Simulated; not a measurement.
An input:

```yaml
crystal:
  lattice:
    - [0.0, 2.3854658553, 2.3854658553]
    - [2.3854658553, 0.0, 2.3854658553]
    - [2.3854658553, 2.3854658553, 0.0]
  atoms:
    - { symbol: Fe, position: [0.125, 0.125, 0.125] }
    - { symbol: Fe, position: [0.875, 0.875, 0.875] }
hamiltonian:
  xc: revpbe
  pseudopotentials:
    kind: paw
    paw:
      Fe: "pseudopotentials/Fe.paw"
basis:
  ecutwfc: 420
  fft_grid_basis: typed
kpoints:
  mp_grid: { grid: [13, 13, 13], shift: [0, 0, 0] }
magnetization:
  spin_polarized: false
scf:
  occupations: { method: fermi_dirac, width: 0.1 }
  lower_state_search: "off"
output:
  stress: true
  write_density: true
  write_potential: true
  elf: true
  volumetric_format: npy
```

Terminal output

```
Engine: dft, aarch64-unknown-linux-gnu
Pseudopotentials: kind: paw
Pseudopotential: Fe, paw, valence charge 16, recommended cutoff 420 eV (normal) 
Functional definition: revPBE
  parameter kappa = 1.245
  parameter beta = 0.06672455060314922
  exchange = pbe_x(kappa = kappa, mu = beta*pi^2/3)
  correlation = pbe_c(beta = beta)
Crystal: 2 atoms, lattice volume = 27.149 Å³
Basis set: ecut = 420 eV, 531 PW (Γ)
Bands: 20, of which v1, the nominal top of the filled ones, is band 16 counted from 1 (15 counted from 0)
Symmetry: 48 space group operations
Space group: Fd-3m (ITA 227), of the structure as read, at distance tolerance 3.0e-5 Å
k-points: 84 of 2197
Non-local potential: Fe, projectors of the file, l = 0: 3, l = 1: 2, l = 2: 3, l = 3: 1
PAW form: soft (Blöchl's): semilocal exchange-correlation on the pseudo side does not see the compensation charge
PAW frozen core: Fe, regenerated for the run's functional, and the local potential with it (the file was generated under x = pbe(κ = 0.804, μ = 0.2195149727645171), c = pbe(β = 0.06672455060314922))
PAW one-centre angular grid: Fe, 590 points (default); XC on 64 Gauss nodes
Initial density: superposition of atomic densities (neutral atoms: chi_scale 0, normalization atom), corrected by the library's trained network
Initial wavefunctions: pseudopotential atomic-orbital guess
Functional: x = revpbe(κ = 1.245, μ = 0.2195149727645171), c = pbe(β = 0.06672455060314922)
SCF iter   1: F=—  HF=-8965.142285 eV  |F-HF|=—  |Δ(HF+E_count)|=         —  Δρ=1.60e-2  dr2=5.16e-2  ethr=1.77e-3  ⟨swp⟩=4.2  Hψ=6411  notcnv=0
SCF iter   2: F=—  HF=-8965.134361 eV  |F-HF|=—  |Δ(HF+E_count)|=   7.92e-3  Δρ=5.05e-3  dr2=6.74e-3  ethr=1.61e-4  ⟨swp⟩=2.0  Hψ=2594  notcnv=0
SCF iter   3: F=—  HF=-8965.132973 eV  |F-HF|=—  |Δ(HF+E_count)|=   1.39e-3  Δρ=1.64e-3  dr2=9.72e-4  ethr=2.11e-5  ⟨swp⟩=2.2  Hψ=2174  notcnv=0
SCF iter   4: F=—  HF=-8965.132864 eV  |F-HF|=—  |Δ(HF+E_count)|=   1.09e-4  Δρ=6.96e-4  dr2=7.79e-5  ethr=3.04e-6  ⟨swp⟩=2.0  Hψ=2367  notcnv=0
SCF iter   5: F=—  HF=-8965.132859 eV  |F-HF|=—  |Δ(HF+E_count)|=   4.53e-6  Δρ=1.28e-4  dr2=6.06e-6  ethr=2.44e-7  ⟨swp⟩=2.0  Hψ=3051  notcnv=0
SCF iter   6: F=—  HF=-8965.132860 eV  |F-HF|=—  |Δ(HF+E_count)|=   2.36e-7  Δρ=4.36e-5  dr2=4.35e-7  ethr=1.89e-8  ⟨swp⟩=1.3  Hψ=1861  notcnv=0
SCF iter   7: F=-8965.132860 eV  HF=-8965.132860 eV  |F-HF|=5.40e-9  |Δ(HF+E_count)|=   1.48e-7  Δρ=1.10e-5  dr2=1.98e-8  ethr=3.13e-10  ⟨swp⟩=9.1  Hψ=12153  notcnv=0
SCF 1 converged in 7 iterations: F = -8965.132860 eV  dr2 = 1.98e-8
SCF converged after 7 iterations
Free energy (F): -8965.132860 eV
Harris-Foulkes:  -8965.132860 eV  (|F-HF|=5.40e-9)
Internal energy: -8965.055624 eV  (E = F + TS)
E sigma→0 (E₀):  -8965.094242 eV
Entropy (-TS):   -0.077236 eV (-38.618 meV/atom)
Fermi energy:    14.871306 eV
--- Per-component energies (eV) ---
  E_band       = -547.462228
  E_kinetic    = 716.145903
  E_local      = -5158.389850  (includes V_loc(G=0)·N_el)
  E_nonlocal   = 433.078685
  E_hartree    = 2185.209574
  E_xc         = -236.966698
  E_vxc        = -304.882744  (∫ρ·V_xc dr)
  E_paw        = -2741.901464  (= ΣΔE_a)
  E_vpaw       = -603.844940  (= ΣTr[D̂ρ^β])
  E_aug_tail   = 0.001531  (compensation charges beyond the density's cutoff)
  E_ewald      = -4162.164672
  E_core_change = -0.068632  (= ΣΔE_core)
  E_smearing   = -0.077236  (= −TS)
  E_closure    = 0.000000  (closes the sum)
  Σ components = -8965.132860   (vs F -8965.132860, Δ=0.00e0)
--- Stress (GPa, compression-positive) ---
       14.620322       0.000000       0.000000
        0.000000      14.620322       0.000000
        0.000000      -0.000000      14.620322
  P = ⅓ Tr σ = 14.6203 GPa (146.203 kbar)
--- Band table (eV; the first three rows and the last of 84) ---
  k-point 0: bands = ["-72.4437", "-71.9597", "-38.6078", "-38.6078", "-38.6078", "-37.9017", "-37.9017", "-37.9017", "7.8438", "11.8587", "11.8587", "12.2324", "12.2324", "12.2324", "14.4475", "14.4475", "14.4475", "16.2387", "16.2387", "29.7192"]
  k-point 1: bands = ["-72.4383", "-71.9648", "-38.6130", "-38.6130", "-38.6075", "-37.9031", "-37.8965", "-37.8965", "7.9723", "11.7867", "11.7867", "12.2397", "12.3396", "12.3396", "14.3723", "14.4362", "14.4362", "16.2381", "16.2381", "27.4348"]
  k-point 2: bands = ["-72.4226", "-71.9795", "-38.6270", "-38.6270", "-38.6068", "-37.9068", "-37.8826", "-37.8826", "8.3496", "11.6934", "11.6934", "12.2699", "12.5156", "12.5156", "14.1565", "14.4269", "14.4269", "16.2310", "16.2310", "24.9898"]
  k-point 83: bands = ["-72.2192", "-72.1756", "-38.7804", "-38.7661", "-38.3062", "-38.2167", "-37.7483", "-37.7362", "10.9363", "10.9952", "12.6399", "12.7651", "13.1582", "13.3385", "13.6835", "13.9350", "16.4299", "16.4328", "17.5028", "18.5994"]
```

The revPBE equation of state behind this (2 atoms in its input) needed 2.2 s on 2 threads of Arm Neoverse V1. The host was shared, and the program was a development build.
